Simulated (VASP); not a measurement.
A run of VASP 6.6.1:

Contents of INCAR:

```
PREC     = Normal         # precision mode
ENCUT    = 520            # plane-wave cutoff, eV
EDIFF    = 1E-5           # SCF threshold, eV
ISMEAR   = 0              # smearing method
SIGMA    = 0.05           # smearing width, eV
LREAL    = Auto         
LASPH    = T              # aspherical terms in the spheres
NELM     = 80             # most SCF steps
ALGO     = Fast           # electronic algorithm
ISIF     = 3              # what is computed and relaxed
LWAVE    = F              # write WAVECAR
LCHARG   = F              # write CHGCAR
GGA      = PE             # functional
IBRION   = 2              # ionic algorithm
NSW      = 110            # ionic steps
EDIFFG   = -0.03          # ionic threshold
ISYM     = 0            
KPAR     = 2
```

The input KPOINTS:

```
regular mesh
0
Gamma
  4 4 4
```

File POSCAR:

```
Al2GaN3
1.0
    4.7092248000     -2.7197934800      0.0467231300
    4.6422849900      2.6037921700      0.0429522100
    0.0483120700     -0.0035205400      5.1762147000
Al Ga N
4 2 6
Direct
    0.8373931700      0.5100975600      0.0193001000
    0.4876211300      0.1675603800      0.0086489600
    0.5164795500      0.8121899800      0.5077185800
    0.1914089800      0.4648330000      0.4861395900
    0.1949155100      0.8149445800      0.9816393900
    0.8228788400      0.1949925500      0.5174655100
    0.2095792800      0.4381972500      0.8800005500
    0.4833234100      0.8536724500      0.8536857600
    0.8222056200      0.1847840700      0.9044701000
    0.1591992200      0.8469110400      0.4042380400
    0.4843801200      0.1529190500      0.3501176900
    0.8121633200      0.4685263000      0.3914476000
```

Potentials or basis: VASP PAW PBE potentials, release 64 (Al, Ga_d, N).

The run is started by

```sh
$ cat potpaw_PBE.64/Al/POTCAR potpaw_PBE.64/Ga_d/POTCAR potpaw_PBE.64/N/POTCAR > POTCAR
$ mpirun -np 2 vasp_std > vasp.out
```

Hardware: 2 MPI ranks on Intel(R) Xeon(R) Platinum 8488C (Sapphire Rapids) (shared host).

Question: How long does it take, and how much memory?

Answer: It took 12 min on 2 MPI ranks on Intel(R) Xeon(R) Platinum 8488C (Sapphire Rapids), on a shared host, peak memory 0.24 GiB a rank. Counts: scf iterations 185, k points 36, ion steps 26.
